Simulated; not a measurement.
Structures of Rb3Ir: which is lowest?

Plane-wave DFT with scalar-relativistic PAW potentials, cutoff 420 eV, Γ-centred meshes chosen by cell and gap, Gaussian smearing with energies taken to zero width. Every cell was relaxed (cell and atoms) in a run of its own, within the symmetry of its start. Functional: PBE.

Relaxed structures (starts from databases or built by putting these elements on another compound's sites):
A. Fm-3m, 4 atoms in the computed cell, a = 8.297 Å; sites (symmetry × multiplicity) Rb -43m × 8 + m-3m × 4, Ir m-3m × 4; start: built
B. Pm-3m, 4 atoms in the computed cell, a = 5.367 Å; sites (symmetry × multiplicity) Rb 4/mm.m × 3, Ir m-3m × 1; start: built

Rank them by energy. Could pressure change the order?

| structure | group | E − E(lowest) (meV/atom) | V (Å³/atom) | gap on mesh (eV) |
| --- | --- | --- | --- | --- |
| A | Fm-3m | 0.0 | 35.69 | 0.00 |
| B | Pm-3m | 118 | 38.65 | 0.00 |

A is lowest, 118 meV/atom under B. The lowest is also the densest of these, so pressure wouldn't bring one of the others in at first order. Other structures may lie lower than all of these, and vibrations aren't counted.

Spin-orbit coupling is left out, which matters for the bands of heavy elements.

Time and hardware: of two timed runs behind this (PBE cell relaxation; inputs of 4 atoms), the shorter took 28 s of wall time and the longer 32 s, on one thread of Arm Neoverse V1. Launch command: `dft run input.yaml --threads 1 --pin off --max-ram 2560MiB --backend cpu --events-out ev --progress --plain --runs-dir out`. The hosts were shared, so the times are rough. The program was a development build.
